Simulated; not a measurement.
# ZrC (WC type): a single-point run

Aim: a sound single-point run of ZrC (WC type). The structure is shown as the input types it.

Computed with an electronic-structure code (DFT PBE, scalar-relativistic, plane waves, PAW, unless a step's input says otherwise).

2 further runs of the same task are left out: 2 set aside as unsound or not needed.

## Step 1: Starting point

The structure is hexagonal, space group P-6m2 (No. 187). Conventional cell: a = 3.270 Å, b = 3.270 Å, c = 2.940 Å, α = 90.00°, β = 90.00°, γ = 120.00°. Zr (site symmetry -6m2) is surrounded by 6 C at 2.39 Å. Around C (site symmetry -6m2) lie 6 Zr at 2.39 Å.

Structure file:

```cif
data_structure
_symmetry_space_group_name_H-M 'P-6m2'
_symmetry_Int_Tables_number 187
_cell_length_a 3.2695
_cell_length_b 3.2695
_cell_length_c 2.9397
_cell_angle_alpha 90.000
_cell_angle_beta 90.000
_cell_angle_gamma 120.000
_cell_volume 27.22
loop_
_atom_site_label
_atom_site_type_symbol
_atom_site_symmetry_multiplicity
_atom_site_Wyckoff_symbol
_atom_site_fract_x
_atom_site_fract_y
_atom_site_fract_z
_atom_site_occupancy
Zr1 Zr 1 a 0.00000 0.00000 0.00000 1
C1 C 1 f 0.66667 0.33333 0.50000 1
```

## Step 2: The calculation

Input file input.yaml:

```yaml
crystal:
  lattice:
    - [3.269532745976, 0.0, 0.0]
    - [-1.634766372988, 2.831498416521, 0.0]
    - [0.0, 0.0, 2.9397343753]
  atoms:
    - { symbol: Zr, position: [-3.700743415525e-17, 0.0, 0.0] }
    - { symbol: C, position: [0.6666666666667, 0.3333333333333, 0.5] }
basis:
  ecutwfc: 420
  ecutrho_ratio: 4
kpoints:
  mp_grid: { grid: [12, 12, 12], kspacing: 0.3 }
hamiltonian:
  xc: pbe
scf:
  occupations: { method: gaussian, width: 0.05 }
  max_iter: 60
output:
  forces: true
  stress: true
```

Run with:

```
> dft run input.yaml --threads 2 --pin off --max-ram 2662MiB --backend cpu --events-out ev --progress --plain --runs-dir out
```

The log of the run:

```text
Error: invalid value for `kpoints.mp_grid.kspacing`: mutually exclusive with `grid` — set one or the other
```

Wall time 0.06 s (2 threads of Arm Neoverse N1, shared host); peak memory 0.1 GiB.

## Step 3: Diagnosis

The program refused the input before any cycle. The line that matters: «invalid value for `kpoints.mp_grid.kspacing`: mutually exclusive with `grid` — set one or the other»

In the input, kpoints.mp_grid.kspacing is 0.3. No mesh follows from the k-point block as it stands.

Remedy: delete kpoints.mp_grid.kspacing.

## Step 4: The mended run

Other changes include scf.max_iter, kpoints.band_path, scf.n_extra_bands, output requests.

Input file input.yaml:

```yaml
crystal:
  lattice:
    - [3.269532746, 0.0, 0.0]
    - [-1.634766373, 2.8314984165, 0.0]
    - [0.0, 0.0, 2.9397343753]
  atoms:
    - { symbol: Zr, position: [0.0, 0.0, 0.0] }
    - { symbol: C, position: [0.6666666667, 0.3333333333, 0.5] }
basis:
  ecutwfc: 420
  ecutrho_ratio: 4
kpoints:
  mp_grid: { grid: [12, 12, 12] }
  band_path:
    path:
      - [[0.0, 0.0, 0.0], [0.5, 0.0, 0.0], [0.33333333, 0.33333333, 0.0], [0.0, 0.0, 0.0], [0.0, 0.0, 0.5], [0.5, 0.0, 0.5], [0.33333333, 0.33333333, 0.5], [0.0, 0.0, 0.5]]
      - [[0.5, 0.0, 0.5], [0.5, 0.0, 0.0]]
      - [[0.33333333, 0.33333333, 0.5], [0.33333333, 0.33333333, 0.0]]
    npoints: 14
hamiltonian:
  xc: pbe
scf:
  occupations: { method: gaussian, width: 0.05 }
  n_extra_bands: 11
output:
  forces: true
  stress: true
  eigenvalues: true
  populations: true
  dos: { projected: true, de: 0.02, nscf_kmesh: { grid: [18, 18, 18] } }
  bader: true
  write_density: true
  write_potential: true
  elf: true
  volumetric_format: npy
```

Run with:

```
> dft run input.yaml --threads 2 --pin off --max-ram 2662MiB --backend cpu --events-out ev --progress --plain --runs-dir out
```

Excerpt of the output:

```text
[...]
Basis set: ecut = 420 eV, 549 PW (Γ), exchange–correlation on 48×48×40 points (8 copies of the dense FFT grid, shifted against one another)
[...]
k-points: 133 of 1728 (time reversal used)
[...]
SCF iter   1: F=—  HF=-4435.045365 eV  |F-HF|=—  |Δ(HF+E_count)|=         —  Δρ=7.21e-3  dr2=6.46e-3  ethr=1.77e-3  ⟨swp⟩=5.1  Hψ=11688  notcnv=0  defer=290
preconditioner: auto → none  [metal: Δε(μ)=0.006 eV  Ē_g=14.588 eV  σ=0.050 eV  W_gap=0.07  n_scr=8 (ndim 8)  ℏωp=20.1 eV  f_vac=0.000  D(μ)=0.50/eV (n_scr^D=0)  sad-step TF]
SCF iter   2: F=—  HF=-4435.045289 eV  |F-HF|=—  |Δ(HF+E_count)|=   7.61e-5  Δρ=4.15e-3  dr2=2.24e-3  ethr=4.04e-5  ⟨swp⟩=1.0  Hψ=3591  notcnv=0  defer=486
[...]
SCF iter   5: F=—  HF=-4435.046050 eV  |F-HF|=—  |Δ(HF+E_count)|=   1.22e-6  Δρ=2.57e-5  dr2=1.31e-7  ethr=9.86e-8  ⟨swp⟩=1.7  Hψ=2094  notcnv=0  defer=486
SCF iter   6: F=-4435.046050 eV  HF=-4435.046050 eV  |F-HF|=1.32e-9  |Δ(HF+E_count)|=   1.70e-8  Δρ=5.03e-6  dr2=5.74e-9  ethr=6.25e-10  ⟨swp⟩=11.9  Hψ=14742  notcnv=0
[...]
SCF converged after 6 iterations
Free energy (F): -4435.046050 eV
[...]
E sigma→0 (E₀):  -4435.045725 eV
[...]
Fermi energy:    13.988255 eV
[...]
  P = ⅓ Tr σ = -0.0002 GPa (-0.002 kbar)
[...]
```

Wall time 27 s (2 threads of Arm Neoverse N1, shared host); peak memory 0.43 GiB.

Density in a lattice plane of the grid's cell (edges 3.27 and 2.94 Å, at 0.000 of the third edge), which holds Zr.

Ten even steps from '0' (0.15 e/Å³) to '9' (4.04 e/Å³):
```
899975210000000001257999
999864210000000001246899
987642100000000000124678
665421000000000000012456
332210000000000000001223
111000000000000000000011
000000000000000000000000
000000000000000000000000
000000000000000000000000
000000000000000000000000
000000000000000000000000
111000000000000000000011
332210000000000000001223
665421000000000000012456
987642100000000000124678
999864210000000001246899
899975210000000001257999
679985310000000001358997
```
Columns run along the first of these edges and rows up along the second, over one cell in 24 and 18 even steps from the bottom left corner. Atoms in the plane (fractional): Zr at (1.00, 0.00).

ELF in the same plane.

Values, 10 rows by 12 columns:
```
0.41 0.63 0.79 0.57 0.18 0.15 0.23 0.15 0.18 0.57 0.79 0.63
0.81 0.80 0.67 0.31 0.16 0.30 0.42 0.30 0.16 0.31 0.67 0.80
0.53 0.45 0.28 0.19 0.33 0.55 0.63 0.55 0.33 0.19 0.28 0.45
0.14 0.14 0.17 0.32 0.56 0.69 0.72 0.69 0.56 0.32 0.17 0.14
0.14 0.17 0.25 0.44 0.63 0.72 0.73 0.72 0.63 0.44 0.25 0.17
0.14 0.14 0.17 0.32 0.56 0.69 0.72 0.69 0.56 0.32 0.17 0.14
0.53 0.45 0.28 0.19 0.33 0.55 0.63 0.55 0.33 0.19 0.28 0.45
0.81 0.80 0.67 0.31 0.16 0.30 0.42 0.30 0.16 0.31 0.67 0.80
0.41 0.63 0.79 0.57 0.18 0.15 0.23 0.15 0.18 0.57 0.79 0.63
0.00 0.36 0.78 0.66 0.22 0.11 0.15 0.11 0.22 0.66 0.78 0.36
```
Columns run along the first of these edges and rows up along the second, over one cell in 12 and 10 even steps from the bottom left corner. Atoms in the plane (fractional): Zr at (1.00, 0.00).

Both are smooth fields of the valence electrons: close to the nuclei they are not physical.

Maxima of ELF outside the ion cores: 0.83 in the shell around C, 0.7 Å from C.

## Step 5: What came out

```
                           quantity                      value
                          first try                    refused
                              cause         ill-defined k-mesh
                         second try    converged, 6 SCF cycles
energy (zero set by the potentials)              -4435.0460 eV
                           pressure                   0.00 GPa
                    gap on the mesh  none (metal on this mesh)
                      largest force                 0.000 eV/Å
```

**Reading.** With the input mended the run converges in 6 SCF cycles.
